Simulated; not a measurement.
Level of theory: DFT PBE, scalar-relativistic, plane waves, PAW. Cutoff 420 eV, Γ-centred meshes of about 0.25 Å⁻¹ or finer for metals and 0.3 Å⁻¹ for insulators (2π included), Gaussian smearing. No spin polarisation.

All energies are static (0 K, no zero-point motion).

Two forms of Ga2SnO4 were relaxed alike.

A.

```xyz
7
Lattice="1.7599 1.0161 8.8679 -1.7599 1.0161 8.8679 0.0000 -2.0321 8.8679" Properties=species:S:1:pos:R:3 pbc="T T T"
Ga    0.0000    0.0000   20.9632
Ga    0.0000    0.0000    5.6405
Sn    0.0000    0.0000    0.0000
O     0.0000    0.0000    3.6114
O     0.0000    0.0000   19.1546
O     0.0000    0.0000   22.9924
O     0.0000    0.0000    7.4491
```

B.

```xyz
7
Lattice="0.0000 5.1523 5.1779 2.7059 0.0000 5.1779 2.7059 5.1523 0.0000" Properties=species:S:1:pos:R:3 pbc="T T T"
Ga    1.3530    2.5761    2.5889
Ga    4.0589    7.7284    7.7668
Sn    0.0000    0.0000    0.0000
O     2.7059    8.6602    6.8290
O     2.7059    1.6443    6.8290
O     2.7059    8.6602    3.5267
O     2.7059    1.6443    3.5267
```

**Question.** Which is lower in energy, and by how much?

**Answer.** A is lower, by 19 meV/atom. A has space group R-3m (No. 166), 13.6 Å³/atom and no gap on its mesh; B has space group Fmmm (No. 69), 20.6 Å³/atom and a gap of 0.70 eV. Counting O atoms around Ga and Sn (those within 1.25 times the shortest such distance or 1.15 times the sum of covalent radii; a plus sign parts nearer from farther groups; the shortest distance is added where it is long for a bond), A has Ga 1+4, Sn 6 from 2.5 Å and B has Ga 4, Sn 4. The denser one is the lower, and pressure would at first widen the difference. In A, Ga is surrounded by 1 O at 1.81 Å and 4 O at 2.03–2.07 Å; around Sn lie 6 O at 2.48 Å; O on its first site is surrounded by 4 Ga at 2.03–2.07 Å; 1 more site not described. In B, Ga has 4 O at 1.89 Å; around Sn lie 4 O at 2.33 Å; around O lie 2 Ga at 1.89 Å and 1 Sn at 2.33 Å. Both come from trial cells of a structure search, whose lowest cell (P1, 16.3 Å³/atom) lies 194 meV/atom below the lower of the two.

For metals, differences of a few meV/atom aren't resolved. Kohn–Sham gaps at this level usually fall short of measured ones. The zero gap of R-3m may come from the functional, which often closes small gaps. Cells relaxed within their symmetry can be saddle points. Some candidate types were left out of the draw beforehand, so a known form may be missing.

Time and hardware: 3 of the runs behind this (PBE cell relaxation; inputs of 7 atoms) took 72 s to 3 min of wall time each, on one thread of Intel Xeon 6975P-C (Granite Rapids). Launch command: `dft run input.yaml --threads 1 --pin off --max-ram 2560MiB --backend cpu --events-out ev --progress --plain --runs-dir out`. The hosts were shared with other jobs. The program was a development build.
